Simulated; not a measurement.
# Calculated O-17 NMR of the central transition for LiMgVO4

Cell: a computed structure from the Materials Project (it need not be an observed phase), its atoms then relaxed with PBE in this cell.

Space group Cmcm (No. 63); a = 5.7139, b = 8.7143, c = 6.3233 Å.

| site | Wyckoff | site symmetry | x | y | z |
| --- | --- | --- | --- | --- | --- |
| Li | 4c | m2m | 0.5000 | 0.6620 | 0.7500 |
| Mg | 4b | 2/m.. | 0.5000 | 0.0000 | 0.5000 |
| V | 4c | m2m | 0.5000 | 0.3542 | 0.7500 |
| O7 | 8f | m.. | 0.5000 | 0.2415 | 0.9681 |
| O8 | 8g | ..m | 0.7559 | 0.0219 | 0.2500 |

One atom of each set is listed; the run and its k-mesh use a cell of 14 atoms with edges of 5.21, 5.21, 6.32 Å.

The numbers come from a DFT calculation (r2SCAN, plane waves and PAW (field gradients read without the response of the frozen cores, which leaves them typically 4 to 6 % off), scalar-relativistic, 500 eV cutoff, Γ-centred 5×5×4 k-points, Fermi–Dirac smearing 0.02 eV).

O-17 has I = 5/2 and Q = -25.58 mb (Pyykkö 2018); at 35.2 T its Larmor frequency is ν₀ = 203.3 MHz. Only the quadrupole interaction is simulated: positions count from each site's isotropic chemical shift, and J coupling is left out, as are shift anisotropy and dipolar coupling, which fast spinning averages.

**Question.** Give C_Q, η, the quadrupolar product P_Q = |C_Q|(1 + η²/3)^½, the second-order isotropic shift and the breadth of the pattern (fast magic-angle spinning) for each O site.

**Answer.** 

```json
{"site": "O7", "first shell": "1 V at 1.69 Å, 1 Li at 1.97 Å, 1 Mg at 2.11 Å; also 2 Li at 3.25 Å", "C_Q (MHz)": "-1.24", "η": "0.17", "P_Q (MHz)": "1.24", "δ_QIS (ppm)": "-0.224", "breadth (kHz)": "0.102"}
{"site": "O8", "first shell": "1 V at 1.76 Å, 1 Li at 2.12 Å, 2 Mg at 2.16 Å; also 1 Li at 3.12 Å", "C_Q (MHz)": "-1.71", "η": "0.31", "P_Q (MHz)": "1.73", "δ_QIS (ppm)": "-0.436", "breadth (kHz)": "0.204"}
```

δ_QIS = −(ν_Q²/30ν₀²)[I(I+1) − 3/4](1 + η²/3) × 10⁶ ppm with ν_Q = 3|C_Q|/[2I(2I−1)]; it falls as 1/B₀² in ppm, and the breadth as 1/B₀ in kHz.

At O7 and O8 V_zz points along its shortest bond, to V (within 5°) in each case.

At this cell the r2SCAN pressure is -6 GPa, so with r2SCAN the cell would shrink if it were relaxed. The entry's cell may itself be off. The largest force is 0.4 eV/Å, so the atoms aren't at the calculated equilibrium and relaxing them would move these values.

The run took 23 s of wall time (23 s of CPU time) and 0.89 GiB at its peak, on 1 thread of Intel Xeon 6975P-C (Granite Rapids) (x86_64; 16 cores open to the job, memory cap 3.0 GiB, no GPU), a shared host with a load of 0.7 a core.
